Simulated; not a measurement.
Recipe of this trial structure of Zr2ZnN: random cell by space group and Wyckoff sites (P6/mmm, No. 191). Its size is a rough estimate.

```yaml
crystal:
  lattice:
    - [4.32280, 0.00000, 0.00000]
    - [-2.16140, 3.74366, 0.00000]
    - [0.00000, 0.00000, 3.57262]
  atoms:
    - { symbol: Zr, position: [0.33333, 0.66667, 0.00000] }
    - { symbol: Zr, position: [0.66667, 0.33333, 0.00000] }
    - { symbol: Zn, position: [0.00000, 0.00000, 0.50000] }
    - { symbol: N, position: [0.00000, 0.00000, 0.00000] }
```

These are results of DFT PBE, scalar-relativistic, plane waves, PAW, not measurements. Cutoff 420 eV, Gaussian smearing, Γ-centred meshes. Cell and atoms relax first on a coarse mesh and then on a finer one. In between, the cell is made exact in the group found at 0.06 Å. In metals the finer mesh still leaves noise of several meV/atom or more. The steps can't lower the symmetry of their start. No spin polarisation in the relaxation; trial moments died out in a coarse test.

A guess keeps its type if space group and coordination stay and the shape of the cell changes little (axis ratios within about 15 %, angles within 6°); the volume may change.

Q: Does it keep its structure type, or change into something else?

A: It keeps its type. The symmetry stays P6/mmm (No. 191). The volume per atom grows by 17.1 %, from 14.5 to 16.9 Å³. The shortest distance goes from 1.79 Å (Zn–N) to 1.87 Å (Zn–N). The ratio c/a of the conventional cell changes by a factor of 0.99. Counting neighbours within 15 % of an atom's shortest distance, the start has N 2, Zn 2, Zr 6 and the end N 2, Zn 2, Zr 6.

Energies over the elements count from the elements' standard structures at the same level (N₂ as a molecule), with no fitted energy shifts.

Q: At what energy does it end?

A: +0.63 eV/atom. It can't be a ground state, since the elements alone are lower.

The last run used a 12×12×12 mesh for its 4-atom cell and Gaussian smearing of 0.10 eV. Symmetry constrained the relaxation, so the result can be a saddle point. Another cell of Zr2ZnN relaxed alike, in P4/mmm, lies 0.53 eV/atom lower, so this cell isn't the stable form at this level.

Wall times with 4 atoms in the input, where recorded: PBE single point (2 runs), 7.8 to 38 s each; PBE cell relaxation (3 runs), 75 s to 6.9 min each. They ran on one thread of Intel Xeon at 2.5 GHz (Skylake/Cascade Lake). Launch command: `dft run input.yaml --threads 1 --pin off --max-ram 2560MiB --backend cpu --events-out ev --progress --plain --runs-dir out`. Each time covers all that its run computed. The hosts were shared with other jobs. The program was a development build.
